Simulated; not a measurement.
Structure: AlBSb2, ordered on the zincblende lattice (Pmn2_1) with 8 atoms a cell, at its r2SCAN minimum. It is orthorhombic, Pmn2_1 (No. 31); conventional cell a = 4.000 Å, b = 8.186 Å, c = 5.705 Å, 23.35 Å³ an atom. B has 4 Sb at 2.30–2.37 Å; Sb has 3 B at 2.30–2.37 Å and 1 Al at 2.68 Å; Al has 4 Sb at 2.60–2.68 Å; Sb has 1 B at 2.30 Å and 3 Al at 2.60–2.66 Å.

```cif
data_structure
_symmetry_space_group_name_H-M 'Pmn2_1'
_symmetry_Int_Tables_number 31
_cell_length_a 3.9999
_cell_length_b 8.1856
_cell_length_c 5.7048
_cell_angle_alpha 90.000
_cell_angle_beta 90.000
_cell_angle_gamma 90.000
_cell_volume 186.78
loop_
_atom_site_label
_atom_site_type_symbol
_atom_site_symmetry_multiplicity
_atom_site_Wyckoff_symbol
_atom_site_fract_x
_atom_site_fract_y
_atom_site_fract_z
_atom_site_occupancy
B1 B 2 a 0.00000 0.60369 0.00607 1
Sb1 Sb 2 a 0.50000 0.60186 0.78160 1
Al1 Al 2 a 0.00000 0.13545 0.00166 1
Sb2 Sb 2 a 0.50000 0.15461 0.71066 1
```

4 runs of a plane-wave code on this cell differ in the functional (and in the settings that go with it). Levels are in eV from each run's valence top; v1 is the last filled band, c1 the first empty one.

Run A, mean stress +1.2 GPa (compression positive):

| point | v2 | v1 | c1 | c2 |
| --- | --- | --- | --- | --- |
| Γ | -0.43 | 0.00 | 0.35 | 0.48 |
| X | -1.71 | -1.71 | 0.60 | 0.60 |
| S | -2.66 | -2.66 | 1.38 | 1.38 |
| Y | -0.76 | -0.08 | 0.56 | 1.12 |
| Z | -0.93 | -0.93 | 0.36 | 0.36 |
| U | -1.64 | -1.64 | 0.70 | 0.70 |

Run B, mean stress -0.8 GPa (compression positive):

| point | v2 | v1 | c1 | c2 |
| --- | --- | --- | --- | --- |
| Γ | -0.40 | 0.00 | 1.52 | 1.72 |
| X | -1.86 | -1.86 | 1.77 | 1.77 |
| S | -2.89 | -2.89 | 2.60 | 2.60 |
| Y | -0.81 | -0.11 | 1.82 | 2.45 |
| Z | -1.05 | -1.05 | 1.59 | 1.59 |
| U | -1.78 | -1.78 | 1.98 | 1.98 |

Run C, mean stress -0.7 GPa (compression positive):

| point | v2 | v1 | c1 | c2 |
| --- | --- | --- | --- | --- |
| Γ | -0.42 | 0.00 | 0.86 | 1.05 |
| X | -1.83 | -1.83 | 1.12 | 1.12 |
| S | -2.85 | -2.85 | 1.94 | 1.94 |
| Y | -0.80 | -0.10 | 1.16 | 1.79 |
| Z | -1.02 | -1.02 | 0.94 | 0.94 |
| U | -1.76 | -1.76 | 1.34 | 1.34 |

Run D, mean stress 0.0 GPa (compression positive):

| point | v2 | v1 | c1 | c2 |
| --- | --- | --- | --- | --- |
| Γ | -0.43 | 0.00 | 0.53 | 0.68 |
| X | -1.80 | -1.80 | 0.81 | 0.81 |
| S | -2.78 | -2.78 | 1.60 | 1.60 |
| Y | -0.77 | -0.10 | 0.74 | 1.33 |
| Z | -0.99 | -0.99 | 0.55 | 0.55 |
| U | -1.72 | -1.72 | 0.99 | 0.99 |

Q: Match the runs to PBE, r2SCAN, HSE06, PBE0.

A: A is PBE, B is PBE0, C is HSE06, D is r2SCAN. In order of the gap: PBE 0.29, r2SCAN 0.47, HSE06 0.82, PBE0 1.47 eV. The stress vanishes for r2SCAN, which relaxed the cell.

The cell comes from a prototype generator: it can be a known phase or a hypothetical one. Spin polarisation is off.

Spin-orbit coupling is left out, which matters wherever the heavy atoms make up the band edges.

The stress of a hybrid is loosely converged in these runs.

The meshes of the hybrids are coarse, so their gaps aren't converged to the digits shown.

Wall time of the runs with 8 atoms in the input: r2SCAN single point, 18 s; PBE band structure, 23 s; PBE relaxation, 47 s; r2SCAN relaxation, 60 s; PBE0 single point, 2.7 min; HSE06 single point, 2.8 min. They ran on 4 threads of Arm Neoverse V1. Launch command: `dft run input.yaml --threads 4 --pin off --max-ram 6451MiB --backend cpu --events-out ev --progress --plain --runs-dir out`. This isn't a like-for-like benchmark. The hosts were shared with other jobs. The program was a development build.
